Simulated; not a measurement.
Level of theory: DFT PBE, scalar-relativistic, plane waves, PAW. Settings: cutoff 420 eV, Γ-centred meshes spaced at most about 0.3 Å⁻¹, and about 0.25 Å⁻¹ or finer for metals (2π included), Gaussian smearing. No spin polarisation.

Temperature and zero-point effects are left out.

Compare these two cells of Mg5SnN2, each relaxed at this level.

A.

Space group Cmcm (No. 63). a = 3.569 Å, b = 11.367 Å, c = 15.369 Å, α = 90.00°, β = 90.00°, γ = 90.00°
```
atom  site  symmetry       x       y       z
  Mg    8f       m..  0.0000  0.0246  0.4168
  Mg    8f       m..  0.0000  0.2913  0.4392
  Mg    4c       m2m  0.0000  0.1349  0.7500
  Sn    4c       m2m  0.0000  0.1462  0.2500
   N    8f       m..  0.5000  0.3641  0.4775
```

B.

Space group Pmm2 (No. 25). a = 3.500 Å, b = 4.194 Å, c = 9.905 Å, α = 90.00°, β = 90.00°, γ = 90.00°
```json
{"atom": "Mg", "site": "1a", "symmetry": "mm2", "x": "0.0000", "y": "0.0000", "z": "0.3216"}
{"atom": "Mg", "site": "1b", "symmetry": "mm2", "x": "0.0000", "y": "0.5000", "z": "0.7877"}
{"atom": "Mg", "site": "1d", "symmetry": "mm2", "x": "0.5000", "y": "0.5000", "z": "0.4647"}
{"atom": "Mg", "site": "1c", "symmetry": "mm2", "x": "0.5000", "y": "0.0000", "z": "0.6447"}
{"atom": "Mg", "site": "1c", "symmetry": "mm2", "x": "0.5000", "y": "0.0000", "z": "0.9811"}
{"atom": "Sn", "site": "1b", "symmetry": "mm2", "x": "0.0000", "y": "0.5000", "z": "0.1085"}
{"atom": "N", "site": "1d", "symmetry": "mm2", "x": "0.5000", "y": "0.5000", "z": "0.6774"}
{"atom": "N", "site": "1c", "symmetry": "mm2", "x": "0.5000", "y": "0.0000", "z": "0.4324"}
```

Question: Which form is favoured at zero pressure, and by what margin per atom?

Answer: B is lower, by 10 meV/atom. A has space group Cmcm (No. 63), 19.5 Å³/atom and no gap on its mesh; B has space group Pmm2 (No. 25), 18.2 Å³/atom and no gap. The denser one is the lower, and pressure would at first widen the difference. In A, around Mg on a site of symmetry m lie 2 N at 2.05–2.06 Å, 1 Mg at 2.62 Å, 1 Sn at 2.91 Å and 4 Mg at 3.05–3.22 Å; Sn has 7 Mg at 2.91–3.34 Å and 2 Sn at 3.57 Å; N has 5 Mg at 2.05–2.18 Å, 3 N at 3.17–3.22 Å and 1 Mg at 3.50 Å; 2 more sites not described. In B, Mg on its first site is surrounded by 2 N at 2.07 Å, 2 Sn at 2.98 Å, 4 Mg at 3.08 Å and 4 Mg at 3.50–3.65 Å; Sn has 7 Mg at 2.98–3.18 Å and 2 Sn at 3.50 Å; around N on its first site lie 5 Mg at 2.06–2.12 Å; 5 more sites not described. Both come from invented guesses. The lowest form computed isn't among them: it has space group P3m1 (No. 156), 17.7 Å³/atom and lies 5 meV/atom below the best shown.

For metals, differences of a few meV/atom aren't resolved. Cells relaxed within their symmetry can be saddle points. Some types were kept out of the candidates beforehand, so the set may lack a known form.
